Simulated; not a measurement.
The elements of this relaxed trial crystal are hidden behind letters.

```
lattice vectors (Å)
   6.3470   -3.6671    0.0000
   6.3470    3.6671    0.0000
   0.0000    0.0000    6.9633
fractional positions
X 0.1597 0.8403 0.9984
X 0.8403 0.1597 0.4984
Z 0.5059 0.1676 0.0012
Z 0.8324 0.4941 0.0012
Z 0.1676 0.5059 0.5012
Z 0.4941 0.8324 0.5012
Q 0.8530 0.1470 0.8554
Q 0.1657 0.5206 0.8843
Q 0.4794 0.8343 0.8843
Q 0.1470 0.8530 0.3554
Q 0.5206 0.1657 0.3843
Q 0.8343 0.4794 0.3843
```

All numbers below come from DFT PBE, scalar-relativistic, plane waves, PAW. The final run on the 12-atom cell used 420 eV, a Γ-centred 4×4×4 mesh, 0.02 eV smearing and no spin polarisation.

```
Space group                               : Cmc2_1 (No. 36)
Conventional cell                         : a = 12.694 Å, b = 7.334 Å, c = 6.963 Å
Volume per atom                           : 27.01 Å³
Density                                   : 5.35 g/cm³
Formation energy                          : −0.421 eV/atom
Gap on the 4×4×4 mesh of the 12-atom cell : 1.75 eV
```

Energies are uncorrected and count from the elements' standard states at the same level.

Task: X is an s-block element of period 2, Z is a d-block element of period 4 and Q is a p-block element of period 5. Which elements are they?

Result: X = Be, Z = Zn, Q = Te, so the formula is BeZn2Te3. Density times volume gives a mean mass of 5.35 × 27.01/1.6605 = 87.0 u per atom, and this set has 87.1 u. Among the elements that the hints allow, noble gases aside, only these give it. Be has 4 Te at 2.45–2.49 Å; Zn is surrounded by 4 Te at 2.67 Å; around Te on a site of symmetry m lie 2 Be at 2.46–2.49 Å and 2 Zn at 2.67 Å; 1 more site not described.

Spin–orbit coupling, which can matter for Te, is left out. Kohn–Sham gaps at this level usually fall short of measured ones. The missing spin–orbit coupling can work the other way here. A later test with randomly moved atoms came back to the same energy, though modes that don't fit the test's cell weren't probed.

Run times: of two of the runs behind this (PBE cell relaxation; inputs of 12 atoms), the shorter took 3.4 min of wall time and the longer 5.6 min, on one thread of Intel Xeon at 2.5 GHz (Skylake/Cascade Lake). Launch command: `dft run input.yaml --threads 1 --pin off --max-ram 2560MiB --backend cpu --events-out ev --progress --plain --runs-dir out`. The hosts were shared, and the program was a development build.
